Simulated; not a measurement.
Theory: DFT PBE, scalar-relativistic, plane waves, PAW. Several structures of InGa3N4 were relaxed, and the powder pattern of one of them was computed from 10° to 70° in 2θ (λ = 1.5406 Å; lines under 1 % are left out).

Cu Kα1 powder pattern (kinematic, no thermal factors).
```json
{"2θ (°)": "18.97", "relative intensity": "4"}
{"2θ (°)": "26.96", "relative intensity": "4"}
{"2θ (°)": "33.18", "relative intensity": "100"}
{"2θ (°)": "38.50", "relative intensity": "35"}
{"2θ (°)": "43.25", "relative intensity": "3"}
{"2θ (°)": "47.62", "relative intensity": "2"}
{"2θ (°)": "55.58", "relative intensity": "41"}
{"2θ (°)": "59.27", "relative intensity": "1"}
{"2θ (°)": "66.28", "relative intensity": "38"}
{"2θ (°)": "69.64", "relative intensity": "8"}
```

Task: Which structure gives it?
A.

```
In Ga N
1.0
     3.09047    0.00000    0.00000
     0.00000    4.42058    0.00000
     0.00000    0.00000    6.22108
In Ga N
1 3 4
Direct
  0.00000 0.50000 0.50000
  0.00000 0.50000 0.00000
  0.50000 0.00000 0.23994
  0.50000 0.00000 0.76006
  0.00000 0.00000 0.00000
  0.50000 0.50000 0.22894
  0.00000 0.00000 0.50000
  0.50000 0.50000 0.77106
```

B.

```
In Ga N
1.0
     4.67336    0.00000    0.00000
     0.00000    4.67336    0.00000
     0.00000    0.00000    4.67336
In Ga N
1 3 4
Direct
  0.50000 0.50000 0.50000
  0.50000 0.00000 0.00000
  0.00000 0.00000 0.50000
  0.00000 0.50000 0.00000
  0.76415 0.23585 0.76415
  0.76415 0.76415 0.23585
  0.23585 0.23585 0.23585
  0.23585 0.76415 0.76415
```

C.

```
In Ga N
1.0
     4.40946    0.00000    0.00000
     0.00000    4.40946    0.00000
     0.00000    0.00000    4.40946
In Ga N
1 3 4
Cartesian
  2.2047 2.2047 2.2047
  0.0000 2.2047 0.0000
  0.0000 0.0000 2.2047
  2.2047 0.0000 0.0000
  2.2047 0.0000 2.2047
  0.0000 0.0000 0.0000
  2.2047 2.2047 0.0000
  0.0000 2.2047 2.2047
```

D.

```
In Ga N
1.0
     3.12602    0.00000    0.00000
     0.00000    3.12602    0.00000
     0.00000    0.00000    8.75978
In Ga N
1 3 4
Direct
  0.50000 0.50000 0.50000
  0.00000 0.00000 0.23537
  0.00000 0.00000 0.76463
  0.50000 0.50000 0.00000
  0.00000 0.00000 0.00000
  0.50000 0.50000 0.23408
  0.00000 0.00000 0.50000
  0.50000 0.50000 0.76592
```

Result: B. Its strongest line, at 2θ = 33.18°, has d = λ/(2 sin θ) = 2.698 Å and is the (1 1 1) reflection of the conventional P-43m cell with a = 4.673 Å. The others have their strongest lines at 41.1° (A); 35.2° (C); 35.2° (D).

The cells needn't be stable.
